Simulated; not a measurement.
Method: DFT PBE, scalar-relativistic, plane waves, PAW. Settings: cutoff 420 eV, Γ-centred meshes spaced at most about 0.3 Å⁻¹, and about 0.25 Å⁻¹ or finer for metals (2π included), Gaussian smearing. No spin polarisation.

These are static total energies at zero pressure.

Two relaxed structures of Al₂InSb₃:

A.

```xyz
12
Lattice="4.9440 0.0000 0.0000 0.0000 5.8217 0.0000 0.0000 0.0000 10.5926" Properties=species:S:1:pos:R:3 pbc="T T T"
Al    0.0000    0.0000    0.8814
Al    0.0000    0.0000    8.2753
Al    2.4720    2.9109    9.7112
Al    2.4720    2.9109    2.3173
In    0.0000    0.0000    4.6101
In    2.4720    2.9109    5.9825
Sb    2.4720    0.0000    2.3822
Sb    2.4720    0.0000    6.6089
Sb    2.4720    0.0000    9.8755
Sb    0.0000    2.9109    0.7171
Sb    0.0000    2.9109    3.9838
Sb    0.0000    2.9109    8.2104
```

B.

```xyz
12
Lattice="4.4806 0.0000 0.0000 -2.2403 3.8803 0.0000 0.0000 0.0000 22.1742" Properties=species:S:1:pos:R:3 pbc="T T T"
Al    0.0000    0.0000   11.0896
Al    2.2403    1.2934   22.1683
Al    2.2403    1.2934    7.5039
Al    2.2403    1.2934   14.6666
In    0.0000    0.0000    3.7781
In    0.0000    0.0000   18.4478
Sb    0.0000    0.0000    6.6436
Sb    0.0000    0.0000   13.7997
Sb    0.0000    0.0000   21.3136
Sb    2.2403    1.2934    2.6916
Sb    2.2403    1.2934   10.2160
Sb    2.2403    1.2934   17.3618
```

Question: Which is lower in energy, and by how much?

Answer: B is lower, by 176 meV/atom. A has space group Pmmn (No. 59), 25.4 Å³/atom and no gap on its mesh; B has Al and In ordered on wurtzite sites, space group P3m1 (No. 156), 32.1 Å³/atom and a gap of 0.42 eV. Counting Sb atoms around Al and In (those within 1.25 times the shortest such distance or 1.15 times the sum of covalent radii, 1.27 where that leaves under three), A has Al 6, In 6 and B has Al 4, In 4. The lower one is the more open, so pressure narrows the difference. Both come from invented guesses. The lowest form computed isn't among them: it has Al and In ordered on zinc blende sites, space group I-4m2 (No. 119), 32.1 Å³/atom and lies 15 meV/atom below the best shown.

Spin–orbit coupling, which can matter for Sb, is left out. Kohn–Sham gaps at this level usually fall short of measured ones. The missing spin–orbit coupling can work the other way here. Cells relaxed within their symmetry can be saddle points. Some candidate types were left out of the draw beforehand, so a known form may be missing.
